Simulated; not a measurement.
## Structures of In3O: which is lowest?

Plane-wave DFT with scalar-relativistic PAW potentials, cutoff 420 eV, Γ-centred meshes chosen by cell and gap, Gaussian smearing with energies taken to zero width. Every cell was relaxed (cell and atoms) in a run of its own, within the symmetry of its start. Functional: PBE.

Relaxed structures (starts from databases or built by putting these elements on another compound's sites):
A. P6_3/mmc, 8 atoms in the computed cell, a = 8.477 Å, c = 3.183 Å; sites (symmetry × multiplicity) In mm2 × 6, O -6m2 × 2; start: built
B. R-3c, 8 atoms in the computed cell, a = 6.265 Å, c = 15.117 Å; sites (symmetry × multiplicity) In .2 × 18, O -3. × 6; start: built
C. Pm-3m, 4 atoms in the computed cell, a = 4.437 Å; sites (symmetry × multiplicity) In 4/mm.m × 3, O m-3m × 1; start: built

**Question.** Rank them by energy. Could pressure change the order?

**Answer.**
```csv
structure,group,E − E(lowest) (meV/atom),V (Å³/atom),gap on mesh (eV)
B,R-3c,0.0,21.41,0.00
A,P6_3/mmc,9.4,24.76,0.00
C,Pm-3m,409,21.84,0.00
```

B is lowest, 9 meV/atom under A. The lowest is also the densest of these, so pressure wouldn't bring one of the others in at first order. Other structures may lie lower than all of these, and vibrations aren't counted.

Spin polarisation was left out, and a magnetic state may lie lower.

Timing: 3 timed runs behind this (PBE cell relaxation; inputs of 4 to 8 atoms) needed 23 s to 3.4 min of wall time each, on one thread of Arm Neoverse V2 or Intel Xeon 6975P-C (Granite Rapids). Launch command: `dft run input.yaml --threads 1 --pin off --max-ram 2560MiB --backend cpu --events-out ev --progress --plain --runs-dir out`. The hosts were shared, and the program was a development build.
